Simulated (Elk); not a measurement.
# Core holes on Pd in elemental Pd

```yaml
crystal:
  lattice:
    - [3.94697, 0.00000, 0.00000]
    - [0.00000, 3.94697, 0.00000]
    - [0.00000, 0.00000, 3.94697]
  atoms:
    - { symbol: Pd, position: [0.00000, 0.00000, 0.00000] }
    - { symbol: Pd, position: [0.50000, 0.50000, 0.00000] }
    - { symbol: Pd, position: [0.50000, 0.00000, 0.50000] }
    - { symbol: Pd, position: [0.00000, 0.50000, 0.50000] }
```

The cell is held at a set volume and isn't relaxed, so it needn't be at zero pressure.

Level of theory: DFT with LDA, scalar-relativistic, in Elk 11.2.3 (with local patches); a Γ-centred 7×7×7 k mesh, Fermi–Dirac smearing of 0.082 eV, R·Kmax = 7, lmax = 8, sphere radii Pd 2.50 bohr, no spin polarisation. all-electron APW+lo with Dirac cores.

Elk's basis wasn't converged run by run.

Part or all of an electron is taken from a core state of atom 1 (Pd) and put into the lowest empty bands, so the cell stays neutral. The hole repeats at 3.9 Å and is shared by both spins, which makes its energy higher than that of a spin-polarised hole, most of all for deep s shells.

```
         hole  ground-state level below the Fermi level (eV)  ΔE per electron (eV)  level below the new Fermi level (eV)  valence charge drawn into the sphere (e)
0.50 in 3d5/2                                         322.32                327.61                                333.23                                         ?
1.00 in 3d5/2                                         322.32                333.25                                345.17                                     1.011
1.00 in 3d3/2                                         327.86                338.97                                351.06                                     1.011
```

Question: What belongs in the row "0.50 in 3d5/2", column "valence charge drawn into the sphere (e)"?

Answer: 0.546.

Question: Which two entries should agree by Slater's transition-state argument, and do they?

Answer: The level at half a hole and the energy of the whole hole: 333.23 against 333.25 eV, a difference of -0.03 eV. The whole hole costs 10.9 eV more than the depth of the ground-state level.

Question: What spin–orbit splitting do the two whole holes give?

Answer: 5.71 eV, against 5.54 eV between the ground-state levels.

Question: Replace the atom by Ag (the equivalent core). How alike is the screening?

Answer: The sphere gains 1.029 e over the ground state, against 1.011 e of valence charge with the whole hole.

Timing: 5 timed runs behind this (inputs of 4 atoms) took 16 to 18 s of wall time each (median 17 s), on one thread of Arm Neoverse V1. Launch command: `OMP_NUM_THREADS=1 elk`. The hosts were shared, so the times are rough.
